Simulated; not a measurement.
Computed with DFT PBE, scalar-relativistic, plane waves, PAW, and for the lanthanide a 4f-in-core norm-conserving potential. Settings: cutoff 630 eV, Γ-centred meshes spaced at most about 0.3 Å⁻¹, and about 0.25 Å⁻¹ or finer for metals (2π included), Gaussian smearing. No spin polarisation.

Temperature and zero-point effects are left out.

Two relaxed structures of CaDyAs3:

A.

```
Ca Dy As
1.0
     5.18065    0.00000    0.00000
     0.00000    5.18065    0.00000
     0.00000    0.00000    5.18065
Ca Dy As
1 1 3
Direct
  0.50000 0.50000 0.50000
  0.00000 0.00000 0.00000
  0.50000 0.00000 0.50000
  0.00000 0.50000 0.50000
  0.50000 0.50000 0.00000
```

B.

```
Ca Dy As
1.0
     5.36373    0.00000    0.00000
     0.00000    5.36373    0.00000
     0.00000    0.00000    5.36373
Ca Dy As
1 1 3
Direct
  0.50000 0.50000 0.50000
  0.00000 0.00000 0.00000
  0.00000 0.00000 0.50000
  0.50000 0.00000 0.00000
  0.00000 0.50000 0.00000
```

Question: Which arrangement of the elements on these sites is preferred, and by what margin?

Answer: B is lower, by 0.42 eV/atom. The two share one framework of sites and differ in which element sits where. A has the cubic perovskite type, space group Pm-3m (No. 221), 27.8 Å³/atom and no gap on its mesh; B has the cubic perovskite type, space group Pm-3m (No. 221), 30.9 Å³/atom and no gap. Counting As atoms around Ca and Dy (those within 1.25 times the shortest such distance or 1.15 times the sum of covalent radii, 1.27 where that leaves under three; the shortest distance is added where it exceeds 1.18 times the sum of covalent radii), A has Ca 6, Dy 12 and B has Ca 12 from 3.8 Å, Dy 6. The lower one is the more open, so pressure narrows the difference. In A, around Ca lie 6 As at 2.59 Å; Dy is surrounded by 12 As at 3.66 Å; around As lie 2 Ca at 2.59 Å, 4 Dy at 3.66 Å and 8 As at 3.66 Å. In B, Ca has 12 As at 3.79 Å; around Dy lie 6 As at 2.68 Å; around As lie 2 Dy at 2.68 Å, 4 Ca at 3.79 Å and 8 As at 3.79 Å. Both come from invented guesses. The lowest form computed isn't among them: it has space group P4mm (No. 99), 32.1 Å³/atom and lies 195 meV/atom below the best shown.

Cells relaxed within their symmetry can be saddle points.

The lanthanide is trivalent by construction, without f bands, f moments or other valences.
